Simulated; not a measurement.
**Single point on Ti2Tl**

System: artificial Ti2Tl in the fluorite structure, strained and with atoms displaced.

PBE on all-electron LAPW: scalar relativity, no spin–orbit coupling, point nuclei. k-points 2×2×2 (shift 0.5, 0.5, 0.5 mesh steps), Fermi–Dirac smearing of 0.15 eV. The mesh is coarse, so the numbers hold for this sampling and aren't converged over the zone. In metals such a mesh can move stress, forces and moments by their own size. On this fcc-type cell the shift lowers the mesh's symmetry. The run is spin-unpolarised. The cell's electron count is odd, so a run with spin could end lower. Labels count atoms in the order given.

```
CELL_PARAMETERS angstrom
-3.32565 -0.16748 3.41026
0.13197 3.26159 3.37475
-3.17738 3.14883 -0.01921
ATOMIC_POSITIONS crystal
Tl 0.62258 0.57452 0.16120
Ti 0.88256 0.83272 0.42025
Ti 0.41247 0.27298 0.99921
```

Question: Predict the output of the run.

Answer: 
```csv
atom,Fx (eV/Å),Fy (eV/Å),Fz (eV/Å)
Tl1,-1.639,0.928,0.649
Ti2,-0.080,-0.266,0.105
Ti3,1.718,-0.662,-0.754
```

Stress xx yy zz yz xz xy in GPa, positive in compression: -3.27 -2.32 -1.87 5.17 -1.19 -2.49.

- All-electron E − TS, for this scheme: -597383.691 eV
- Pressure: -2.49 GPa
- Largest force: 1.992 eV/Å

Question: Now PBE (spin-polarised) at the same geometry. How do the results move? Spin-polarised from the start moments 0, 2, 2 μB (atoms as listed), with no search for lower states.

Answer: Beside PBE without spin, the pressure increases by 0.59 GPa to -1.90 GPa, and the forces move by 0.101 eV/Å (r.m.s. over the atoms). The free energy goes down by 21.3 meV an atom. The total moment is 1.85 μB and the absolute moment is 1.94 μB.

```tsv
atom	Fx (eV/Å)	Fy (eV/Å)	Fz (eV/Å)
Tl1	-1.649	0.918	0.645
Ti2	-0.010	-0.361	0.075
Ti3	1.660	-0.557	-0.720
```
